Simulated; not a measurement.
An input:

```yaml
crystal:
  lattice:
    - [2.767590999, 0.0, 0.0]
    - [-1.3837954995, 2.3968041124, 0.0]
    - [0.0, 0.0, 9.1540546103]
  atoms:
    - { symbol: Pd, position: [0.0, 0.0, 1.0], spin: 0.387 }
    - { symbol: Pd, position: [0.0, 0.0, 0.5], spin: 0.387 }
    - { symbol: Pd, position: [0.3333333333, 0.6666666667, 0.25], spin: 0.395 }
    - { symbol: Pd, position: [0.6666666667, 0.3333333333, 0.75], spin: 0.395 }
hamiltonian:
  xc: rpbe
  pseudopotentials:
    kind: paw
    paw:
      Pd: "pseudopotentials/Pd.paw"
basis:
  ecutwfc: 420
  fft_grid_basis: typed
kpoints:
  mp_grid: { grid: [14, 14, 4], shift: [0, 0, 0] }
magnetization:
  spin_polarized: true
scf:
  occupations: { method: fermi_dirac, width: 0.05 }
  lower_state_search: "off"
output:
  stress: true
```

Output

```
Engine: dft, x86_64-unknown-linux-gnu
Pseudopotentials: kind: paw
Pseudopotential: Pd, paw, valence charge 18, recommended cutoff 420 eV (normal) 
Functional definition: RPBE
  parameter kappa = 0.804
  parameter beta = 0.06672455060314922
  exchange = rpbe_x(kappa = kappa, mu = beta*pi^2/3)
  correlation = pbe_c(beta = beta)
Crystal: 4 atoms, lattice volume = 60.722 Å³
Basis set: ecut = 420 eV, 1183 PW (Γ)
Bands: 45, of which v1, the nominal top of the filled ones, is band 36 counted from 1 (35 counted from 0)
Symmetry: 24 space group operations
Space group: P63/mmc (ITA 194), of the structure as read, at distance tolerance 3.9e-5 Å
Magnetic group: BNS 194.263 (UNI 1493), of the structure as read, at distance tolerance 3.9e-5 Å
k-points: 72 of 784
Non-local potential: Pd, projectors of the file, l = 0: 2, l = 1: 2, l = 2: 2, l = 3: 1
PAW form: soft (Blöchl's): semilocal exchange-correlation on the pseudo side does not see the compensation charge
PAW frozen core: Pd, regenerated for the run's functional, and the local potential with it (the file was generated under x = pbe(κ = 0.804, μ = 0.2195149727645171), c = pbe(β = 0.06672455060314922))
PAW one-centre angular grid: Pd, 590 points (default); XC on 64 Gauss nodes
Initial density: superposition of atomic densities (chi_scale 0.1, normalization cell)
Starting moments: Σ|m| = 1.564 μB on 4 of 4 sites
Initial wavefunctions: pseudopotential atomic-orbital guess
Functional: x = rpbe, c = pbe(β = 0.06672455060314922)
SCF iter   1: F=—  HF=-27925.369225 eV  |F-HF|=—  |Δ(HF+E_count)|=         —  Δρ=7.54e-2 (↑7.54e-2 ↓6.87e-2)  dr2=1.27e1  dr2_m=2.44e-2  M=1.250 μB ∫|m|=1.268 μB  β_m=0.30  ethr=3.10e-3  ⟨swp⟩=6.1  Hψ=24373  notcnv=0  defer=54
spin=Collinear: Kerker preconditioning applied to the charge; magnetization (m = ρ↑ − ρ↓) channel mixes plain (no charge-response kernel on spin).
SCF iter   2: F=—  HF=-27923.238135 eV  |F-HF|=—  |Δ(HF+E_count)|=    2.13e0  Δρ=4.36e-2 (↑4.36e-2 ↓4.15e-2)  dr2=4.43e0  dr2_m=1.03e-2  M=1.269 μB ∫|m|=1.302 μB  β_m=0.30  ethr=3.10e-3  ⟨swp⟩=2.0  Hψ=10986  notcnv=0  defer=337
SCF iter   3: F=—  HF=-27922.189649 eV  |F-HF|=—  |Δ(HF+E_count)|=    1.05e0  Δρ=1.61e-2 (↑1.28e-2 ↓1.61e-2)  dr2=1.99e-1  dr2_m=4.56e-3  M=1.295 μB ∫|m|=1.337 μB  β_m=0.30  ethr=3.10e-3  ⟨swp⟩=2.3  Hψ=10351  notcnv=0  defer=337
SCF iter   4: F=—  HF=-27922.211293 eV  |F-HF|=—  |Δ(HF+E_count)|=   2.16e-2  Δρ=5.42e-3 (↑3.75e-3 ↓5.42e-3)  dr2=3.20e-2  dr2_m=2.50e-3  M=1.300 μB ∫|m|=1.350 μB  β_m=0.30  ethr=2.77e-4  ⟨swp⟩=2.6  Hψ=12614  notcnv=0  defer=364
SCF iter   5: F=—  HF=-27922.219066 eV  |F-HF|=—  |Δ(HF+E_count)|=   7.77e-3  Δρ=2.77e-3 (↑2.77e-3 ↓1.87e-3)  dr2=2.96e-3  dr2_m=1.37e-3  M=1.305 μB ∫|m|=1.362 μB  β_m=1.00  ethr=4.45e-5  ⟨swp⟩=1.3  Hψ=7142  notcnv=0  defer=364
SCF iter   6: F=—  HF=-27922.221257 eV  |F-HF|=—  |Δ(HF+E_count)|=   2.19e-3  Δρ=1.74e-3 (↑1.74e-3 ↓1.43e-3)  dr2=1.79e-3  dr2_m=2.97e-4  M=1.327 μB ∫|m|=1.402 μB  β_m=1.00  ethr=4.12e-6  ⟨swp⟩=2.7  Hψ=10494  notcnv=0  defer=364
SCF iter   7: F=—  HF=-27922.222602 eV  |F-HF|=—  |Δ(HF+E_count)|=   1.34e-3  Δρ=6.57e-4 (↑4.61e-4 ↓6.57e-4)  dr2=1.02e-4  dr2_m=1.36e-4  M=1.349 μB ∫|m|=1.430 μB  β_m=1.00  ethr=2.49e-6  ⟨swp⟩=2.2  Hψ=10856  notcnv=0  defer=364
SCF iter   8: F=—  HF=-27922.222731 eV  |F-HF|=—  |Δ(HF+E_count)|=   1.29e-4  Δρ=4.11e-4 (↑3.64e-4 ↓4.11e-4)  dr2=3.58e-5  dr2_m=6.21e-5  M=1.365 μB ∫|m|=1.449 μB  β_m=1.00  ethr=1.42e-7  ⟨swp⟩=1.5  Hψ=7147  notcnv=0  defer=364
SCF iter   9: F=—  HF=-27922.222830 eV  |F-HF|=—  |Δ(HF+E_count)|=   9.88e-5  Δρ=2.68e-4 (↑2.68e-4 ↓2.39e-4)  dr2=1.96e-6  dr2_m=3.47e-5  M=1.378 μB ∫|m|=1.463 μB  β_m=1.00  ethr=4.97e-8  ⟨swp⟩=2.1  Hψ=10738  notcnv=0  defer=364
SCF iter  10: F=—  HF=-27922.222922 eV  |F-HF|=—  |Δ(HF+E_count)|=   9.19e-5  Δρ=2.17e-4 (↑2.17e-4 ↓1.87e-4)  dr2=8.89e-7  dr2_m=2.21e-5  M=1.387 μB ∫|m|=1.473 μB  β_m=0.30  ethr=2.72e-9  ⟨swp⟩=2.0  Hψ=11017  notcnv=0  defer=364
Mixer restart at iter 10: flushing history
spin-set hold released at iteration 10 (site moments contracting): the magnetisation degrees of freedom join the quasi-Newton model from the next iteration; the mixer history was flushed
SCF iter  11: F=—  HF=-27922.223007 eV  |F-HF|=—  |Δ(HF+E_count)|=   8.57e-5  Δρ=2.61e-4 (↑2.61e-4 ↓2.27e-4)  dr2=8.20e-7  dr2_m=3.27e-5  M=1.392 μB ∫|m|=1.479 μB  β_m=0.49  ethr=1.24e-9  ⟨swp⟩=2.0  Hψ=11339  notcnv=0  defer=364
SCF iter  12: F=—  HF=-27922.223131 eV  |F-HF|=—  |Δ(HF+E_count)|=   1.24e-4  Δρ=2.72e-4 (↑2.68e-4 ↓2.72e-4)  dr2=1.26e-6  dr2_m=4.03e-5  M=1.411 μB ∫|m|=1.500 μB  β_m=0.56  ethr=1.14e-9  ⟨swp⟩=2.4  Hψ=12081  notcnv=0  defer=364
SCF iter  13: F=—  HF=-27922.223172 eV  |F-HF|=—  |Δ(HF+E_count)|=   4.09e-5  Δρ=1.96e-4 (↑1.57e-4 ↓1.96e-4)  dr2=5.48e-5  dr2_m=9.93e-6  M=1.429 μB ∫|m|=1.520 μB  β_m=0.64  ethr=1.14e-9  ⟨swp⟩=2.8  Hψ=12946  notcnv=0  defer=364
SCF iter  14: F=—  HF=-27922.223180 eV  |F-HF|=—  |Δ(HF+E_count)|=   8.40e-6  Δρ=3.36e-5 (↑2.50e-5 ↓3.36e-5)  dr2=2.78e-6  dr2_m=7.88e-8  M=1.445 μB ∫|m|=1.539 μB  β_m=0.61  ethr=1.14e-9  ⟨swp⟩=2.7  Hψ=12695  notcnv=0  defer=364
iter 15 did not close the SCF: its close was put off for a magnetic moment that had not settled (scf_convergence_deferred on its scf_iter line)
SCF iter  15: F=-27922.223180 eV  HF=-27922.223180 eV  |F-HF|=2.77e-8  |Δ(HF+E_count)|=   5.41e-8  Δρ=7.68e-6 (↑5.06e-6 ↓7.68e-6)  dr2=1.23e-8  dr2_m=1.77e-8  M=1.446 μB ∫|m|=1.540 μB  β_m=0.77  ethr=1.39e-10  ⟨swp⟩=2.2  Hψ=22117  notcnv=0
iter 16 did not close the SCF: its close was put off for a magnetic moment that had not settled (scf_convergence_deferred on its scf_iter line)
SCF iter  16: F=-27922.223180 eV  HF=-27922.223180 eV  |F-HF|=5.20e-10  |Δ(HF+E_count)|=   3.25e-8  Δρ=2.79e-6 (↑2.24e-6 ↓2.79e-6)  dr2=3.83e-9  dr2_m=2.25e-9  M=1.445 μB ∫|m|=1.539 μB  β_m=0.89  ethr=1.71e-11  ⟨swp⟩=1.4  Hψ=17737  notcnv=0
SCF iter  17: F=-27922.223180 eV  HF=-27922.223180 eV  |F-HF|=3.67e-10  |Δ(HF+E_count)|=   2.93e-9  Δρ=7.21e-7 (↑2.67e-7 ↓7.21e-7)  dr2=5.21e-10  dr2_m=9.44e-11  M=1.446 μB ∫|m|=1.540 μB  ethr=5.33e-12  ⟨swp⟩=1.0  Hψ=17043  notcnv=0
SCF 1 converged in 17 iterations: F = -27922.223180 eV  dr2 = 5.21e-10
SCF converged after 17 iterations
Magnetization: 1.4455 μB (36.7228 up, 35.2772 down)
Absolute magnetization: 1.5395 μB (∫|ρ↑−ρ↓|, with the PAW one-centre terms)
Spin contamination: 0.0047 ħ² per cell (⟨S²⟩ above its minimum at these occupations)
Per-site moments (μB) at R_I (Å): [(0.36784061441660126, 1.1416312870829386), (0.3678406144166011, 1.1416312870829386), (0.37566547551076496, 1.1416312870829386), (0.3756654755107643, 1.1416312870829386)]
Free energy (F): -27922.223180 eV
Harris-Foulkes:  -27922.223180 eV  (|F-HF|=3.67e-10)
Internal energy: -27922.160791 eV  (E = F + TS)
E sigma→0 (E₀):  -27922.191986 eV
Entropy (-TS):   -0.062389 eV (-15.597 meV/atom)
Fermi energy:    19.197245 eV
--- Per-component energies (eV) ---
  E_band       = -584.382974
  E_kinetic    = 2054.692569
  E_local      = -7159.263717  (includes V_loc(G=0)·N_el)
  E_nonlocal   = 865.613187
  E_hartree    = 2908.200450
  E_xc         = -675.356735
  E_vxc        = -846.048928  (∫ρ·V_xc dr)
  E_paw        = -15031.660458  (= ΣΔE_a)
  E_vpaw       = -1315.778137  (= ΣTr[D̂ρ^β])
  E_aug_tail   = 0.000898  (compensation charges beyond the density's cutoff)
  E_ewald      = -10883.951620
  E_core_change = -0.435366  (= ΣΔE_core)
  E_smearing   = -0.062389  (= −TS)
  E_closure    = -0.000000  (closes the sum)
  Σ components = -27922.223180   (vs F -27922.223180, Δ=0.00e0)
--- Stress (GPa, compression-positive) ---
        7.345146      -0.000000       0.000000
        0.000000       7.345146       0.000000
        0.000000       0.000000       6.221749
  P = ⅓ Tr σ = 6.9707 GPa (69.707 kbar)
```

The RPBE equation of state behind this (4 atoms in its input) took 21 s on 2 threads (processor not recorded). The program was a development build.
